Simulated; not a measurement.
input.yaml

```yaml
crystal:
  lattice:
    - [2.7912150483, 0.0, 0.0]
    - [-1.3956075242, 2.4172631393, 0.0]
    - [0.0, 0.0, 10.2681195417]
  atoms:
    - { symbol: Nb, position: [0.0, 1.0, 1.0] }
    - { symbol: Nb, position: [0.0, 1.0, 0.5] }
    - { symbol: Nb, position: [0.3333333333, 0.6666666667, 0.25] }
    - { symbol: Nb, position: [0.6666666667, 0.3333333333, 0.75] }
hamiltonian:
  xc: pbesol
  pseudopotentials:
    kind: paw
    paw:
      Nb: "pseudopotentials/Nb.paw"
basis:
  ecutwfc: 420
  fft_grid_basis: typed
kpoints:
  mp_grid: { grid: [14, 14, 4], shift: [0, 0, 0] }
magnetization:
  spin_polarized: false
scf:
  occupations: { method: fermi_dirac, width: 0.1 }
  lower_state_search: "off"
output:
  stress: true
```

Terminal output

```
Warning: the record states the generating functional pbe (its physics header spells it `PBE`), which answers neither for hamiltonian.xc's functional nor for the pbesol family's — results may be inconsistent (PPs are generated against a specific XC)
Engine: dft, x86_64-unknown-linux-gnu
Pseudopotentials: kind: paw
Pseudopotential: Nb, paw, valence charge 13, recommended cutoff 420 eV (normal) 
Functional definition: PBEsol
  exchange = pbesol_x
  correlation = pbesol_c
Crystal: 4 atoms, lattice volume = 69.280 Å³
Basis set: ecut = 420 eV, 1343 PW (Γ)
Bands: 32, of which v1, the nominal top of the filled ones, is band 26 counted from 1 (25 counted from 0)
Symmetry: 24 space group operations
Space group: P63/mmc (ITA 194), of the structure as read, at distance tolerance 4.1e-5 Å
k-points: 72 of 784
Non-local potential: Nb, projectors of the file, l = 0: 3, l = 1: 2, l = 2: 2, l = 3: 1
PAW form: soft (Blöchl's): semilocal exchange-correlation on the pseudo side does not see the compensation charge
PAW frozen core: Nb, regenerated for the run's functional, and the local potential with it (the file was generated under x = pbe(κ = 0.804, μ = 0.2195149727645171), c = pbe(β = 0.06672455060314922))
PAW one-centre angular grid: Nb, 590 points (default); XC on 64 Gauss nodes
Initial density: superposition of atomic densities (neutral atoms: chi_scale 0, normalization atom), corrected by the library's trained network
Initial wavefunctions: pseudopotential atomic-orbital guess
Functional: x = pbesol(κ = 0.804, μ = 0.12345679012345678), c = pbesol(β = 0.046)
SCF iter   1: F=—  HF=-17980.618756 eV  |F-HF|=—  |Δ(HF+E_count)|=         —  Δρ=4.72e-3  dr2=1.51e-2  ethr=1.77e-3  ⟨swp⟩=5.4  Hψ=19188  notcnv=0  defer=31
automatic band count: the SCF goes on with 38 bands, as 32 were too few: the levels above may hold too much charge
SCF iter   2: F=—  HF=-17980.615836 eV  |F-HF|=—  |Δ(HF+E_count)|=   2.92e-3  Δρ=2.74e-3  dr2=4.83e-3  ethr=2.89e-5  ⟨swp⟩=1.0  Hψ=3316  notcnv=0  defer=57
SCF iter   3: F=—  HF=-17980.615037 eV  |F-HF|=—  |Δ(HF+E_count)|=   8.00e-4  Δρ=3.19e-4  dr2=5.79e-5  ethr=9.29e-6  ⟨swp⟩=1.4  Hψ=2774  notcnv=0  defer=57
SCF iter   4: F=—  HF=-17980.615025 eV  |F-HF|=—  |Δ(HF+E_count)|=   1.15e-5  Δρ=7.23e-5  dr2=2.45e-6  ethr=1.11e-7  ⟨swp⟩=2.3  Hψ=3463  notcnv=0  defer=57
iter 5 did not close the SCF: its close was put off for the readings that it lacked (scf_convergence_deferred on its scf_iter line)
SCF iter   5: F=-17980.615025 eV  HF=-17980.615025 eV  |F-HF|=3.38e-8  |Δ(HF+E_count)|=   3.31e-7  Δρ=1.15e-5  dr2=7.27e-8  ethr=4.71e-9  ⟨swp⟩=2.1  Hψ=3453  notcnv=0  defer=57
SCF iter   6: F=-17980.615025 eV  HF=-17980.615025 eV  |F-HF|=4.95e-10  |Δ(HF+E_count)|=   1.59e-8  Δρ=1.54e-6  dr2=1.48e-9  ethr=1.40e-10  ⟨swp⟩=1.8  Hψ=8176  notcnv=0
SCF 1 converged in 6 iterations: F = -17980.615025 eV  dr2 = 1.48e-9
SCF converged after 6 iterations
Free energy (F): -17980.615025 eV
Harris-Foulkes:  -17980.615025 eV  (|F-HF|=4.95e-10)
Internal energy: -17980.449467 eV  (E = F + TS)
E sigma→0 (E₀):  -17980.532246 eV
Entropy (-TS):   -0.165558 eV (-41.390 meV/atom)
Fermi energy:    18.813159 eV
--- Per-component energies (eV) ---
  E_band       = -229.636795
  E_kinetic    = 1589.632673
  E_local      = -2714.278144  (includes V_loc(G=0)·N_el)
  E_nonlocal   = 488.628000
  E_hartree    = 848.727921
  E_xc         = -700.753564
  E_vxc        = -853.776489  (∫ρ·V_xc dr)
  E_paw        = -12072.183282  (= ΣΔE_a)
  E_vpaw       = -437.297872  (= ΣTr[D̂ρ^β])
  E_aug_tail   = 0.000025  (compensation charges beyond the density's cutoff)
  E_ewald      = -5420.977932
  E_core_change = 0.754836  (= ΣΔE_core)
  E_smearing   = -0.165558  (= −TS)
  E_closure    = 0.000000  (closes the sum)
  Σ components = -17980.615025   (vs F -17980.615025, Δ=0.00e0)
--- Stress (GPa, compression-positive) ---
        8.038252      -0.000000       0.000000
        0.000000       8.038252      -0.000000
        0.000000      -0.000000       7.109139
  P = ⅓ Tr σ = 7.7285 GPa (77.285 kbar)
```

Cost: the PBEsol equation of state behind this (4 atoms in its input) took 5.3 s (wall time) on 2 threads of Intel Xeon Platinum 8375C (Ice Lake). The host was shared, so the time is rough. The program was a development build.
